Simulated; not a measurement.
All numbers below come from DFT PBE, scalar-relativistic, plane waves, PAW. All cells share a 420 eV cutoff and Γ-centred k meshes spaced at most about 0.3 Å⁻¹ (about 0.25 or finer for metals, 2π included). No spin polarisation.

Temperature and zero-point effects are left out.

Task: Which of these relaxed structures of H₃WCl₄ is the lowest in energy?
1.

```
H W Cl
1.0
     4.89339    2.82520    2.42377
    -4.89339    2.82520    2.42377
     0.00000   -5.65040    2.42377
H W Cl
3 1 4
Direct
  0.00307 0.75004 0.66466
  0.75004 0.66466 0.00307
  0.66466 0.00307 0.75004
  0.78115 0.78115 0.78115
  0.08331 0.08331 0.08331
  0.72434 0.35834 0.63508
  0.35834 0.63508 0.72434
  0.63508 0.72434 0.35834
```

2.

```
H W Cl
1.0
    -5.55958    5.55958    1.69577
     5.55958   -5.55958    1.69577
     5.55958    5.55958   -1.69577
H W Cl
3 1 4
Direct
  0.25000 0.75000 0.50000
  0.75000 0.25000 0.50000
  0.50000 0.50000 0.00000
  0.00000 0.00000 0.00000
  0.07726 0.80974 0.88700
  0.80974 0.92274 0.73248
  0.19026 0.07726 0.26752
  0.92274 0.19026 0.11300
```

Result: 1. The other, cell 2, lies 117 meV/atom higher. Forms: cell 1 R3; cell 2 I4/m. Counting Cl or H atoms around W (for each partner element, those within 1.25 times its shortest distance or 1.15 times the sum of covalent radii, where it is the nearest in units of that sum or under 1.3): cell 1 has W 7; cell 2 has W 6. Both come from invented guesses.

No dispersion correction is applied, so the spacing and binding between layers, chains or molecules are poorly described (R3, I4/m), and this can change margins and order among such cells. These runs have no spin–orbit coupling, which can matter for W. In R3, I4/m an odd number of electrons in the primitive cell allows no gap without spin; a larger cell or a magnetic state could open one. With hydrogen, zero-point motion can shift such differences by 10 meV/atom or more. A magnetic state wasn't ruled out in cells without spin, among them R3, I4/m. Cells relaxed within their symmetry can be saddle points. Some types were kept out of the candidates beforehand, so the set may lack a known form.
